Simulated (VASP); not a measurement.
# MnSb: band structure

MnSb, P6_3/mmc (no. 194), 4 atoms in the cell. PBE, DFT+U; PAW potentials Sb, Mn_pv (PBE set).

What the run is for: bands; Route: KPOINTS_OPT.

## Input

INCAR:
```
  GGA = PE
  ISPIN = 2
  MAGMOM = 0 0 4 4
  LORBIT = 11
  LDAU = T
  LDAUTYPE = 2
  LDAUL = -1 2
  LDAUU = 0 6
  LDAUJ = 0 0
  ISMEAR = -1
  SIGMA = 0.02
  LWAVE = F
  LCHARG = F
  NBANDS = 50
  PREC = Accurate
  LASPH = T
  LREAL = F
  ALGO = Normal
  EDIFF = 1E-7
  NELM = 200
  GGA_COMPAT = F
  ENCUT = 540
  LMAXMIX = 4
  KPAR = 2
```

KPOINTS:
```
Automatic mesh
0
Gamma
  12 12 8
  0 0 0
```

KPOINTS_OPT:
```
path GMKGALHA,LM,KH
12
line-mode
reciprocal
 0.0000000000  0.0000000000  0.0000000000  G
 0.5000000000  0.0000000000  0.0000000000  M

 0.5000000000  0.0000000000  0.0000000000  M
 0.3333333333  0.3333333333  0.0000000000  K

 0.3333333333  0.3333333333  0.0000000000  K
 0.0000000000  0.0000000000  0.0000000000  G

 0.0000000000  0.0000000000  0.0000000000  G
 0.0000000000  0.0000000000  0.5000000000  A

 0.0000000000  0.0000000000  0.5000000000  A
 0.5000000000  0.0000000000  0.5000000000  L

 0.5000000000  0.0000000000  0.5000000000  L
 0.3333333333  0.3333333333  0.5000000000  H

 0.3333333333  0.3333333333  0.5000000000  H
 0.0000000000  0.0000000000  0.5000000000  A

 0.5000000000  0.0000000000  0.5000000000  L
 0.5000000000  0.0000000000  0.0000000000  M

 0.3333333333  0.3333333333  0.0000000000  K
 0.3333333333  0.3333333333  0.5000000000  H
```

POSCAR:
```
MnSb
1.0
    4.1500000000      0.0000000000      0.0000000000
   -2.0750000000      3.5940054257      0.0000000000
    0.0000000000      0.0000000000      5.7800000000
Sb Mn
2 2
Direct
    0.6666666667      0.3333333333      0.7500000000
    0.3333333333      0.6666666667      0.2500000000
    0.0000000000      0.0000000000      0.5000000000
    0.0000000000      0.0000000000      0.0000000000
```

Commands:
```
cat potpaw_PBE.64/Sb/POTCAR potpaw_PBE.64/Mn_pv/POTCAR > POTCAR
mpirun -np 2 vasp_std > vasp.out
```

## Result

- Smallest gap over path and mesh (eV): 0.000
- Fermi level (eV): 7.942

Limits: The moments start parallel; another order may lie lower; spin-orbit coupling is off, though it shifts bands of the heavy elements by a tenth of an eV or more.

VASP 6.6.1 took 269 s on 2 cores (Intel Xeon 6975P-C (Granite Rapids)), a shared host.
